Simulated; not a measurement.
Crystal: SnS.

```
Sn S
1.0
     1.85431   -2.65031    0.00000
     1.85431    2.65031    0.00000
     0.00000    0.00000    5.19418
Sn S
1 1
Direct
  0.00000 0.00000 0.00000
  0.50000 0.50000 0.50000
```

The cell was built by a generator and needn't be a form met in nature.

- Program: an electronic-structure code
- Task: relaxation of cell and atoms
- Functional: revPBE
- Dispersion: D3(BJ)
- Potentials or basis: built-in PAW
- Cutoff: 420 eV (not typed: the program's choice for these potentials)
- k mesh: 9 × 9 × 5
- Occupations: fermi-dirac, width 0.05 eV
- Spin: no spin polarisation

At the start: volume 25.53 Å³/atom.

Question: Where does the relaxation end?

Answer: It ends after 17 steps and the volume is 20.94 Å³/atom (-18.0 %); space group Cmmm (No. 65, to 0.05 Å).

The path:
```
step  energy change (eV)  largest force (eV/Å)  volume (Å³)
   1              0.0000                0.0000        51.05
   2             -0.2486                0.0000        46.92
   3             -0.4159                0.0000        43.74
   4             -0.5713                0.0000        41.94
   5             -0.7932                0.0000        41.04
   6             -0.9567                0.0000        41.26
   7             -1.0476                0.0000        43.39
   8             -1.0890                0.0000        43.96
   9             -1.1118                0.0000        43.80
  10             -1.1271                0.0000        42.58
  11             -1.1286                0.0000        41.98
  12             -1.1287                0.0000        41.90
  13             -1.1288                0.0000        41.93
  14             -1.1354                0.0000        41.93
  15             -1.1367                0.0000        41.88
  16             -1.1369                0.0000        41.87
  17             -1.1369                0.0000        41.87
```

Final structure:
```cif
data_structure
_symmetry_space_group_name_H-M 'P 1'
_symmetry_Int_Tables_number 1
_cell_length_a 3.4564
_cell_length_b 3.4564
_cell_length_c 3.5312
_cell_angle_alpha 90.000
_cell_angle_beta 90.000
_cell_angle_gamma 97.009
_cell_volume 41.87
loop_
_atom_site_label
_atom_site_type_symbol
_atom_site_fract_x
_atom_site_fract_y
_atom_site_fract_z
_atom_site_occupancy
Sn1 Sn 0.00000 0.00000 0.00000 1
S1 S 0.50000 0.50000 0.50000 1
```

Caveat: the volume moved by over 15 %; the plane-wave basis is chosen anew once the cell has moved, so the energies of steps on either side of that aren't comparable; pairwise dispersion overbinds metals, which lowers pressure and volume; the PAW data sets come from PBE, with cores solved anew for the run's functional, which leaves a small shift of forces and pressure.

The revPBE+D3(BJ) cell relaxation behind this (2 atoms in its input) took 42 s of wall time on 2 threads of Intel Xeon Platinum 8259CL (Skylake/Cascade Lake), with a peak memory of 0.52 GiB. Command: `dft run input.yaml --threads 2 --pin off --max-ram 5632MiB --backend cpu --events-out ev --progress --plain --runs-dir out`. The host was shared, and the program was a development build.
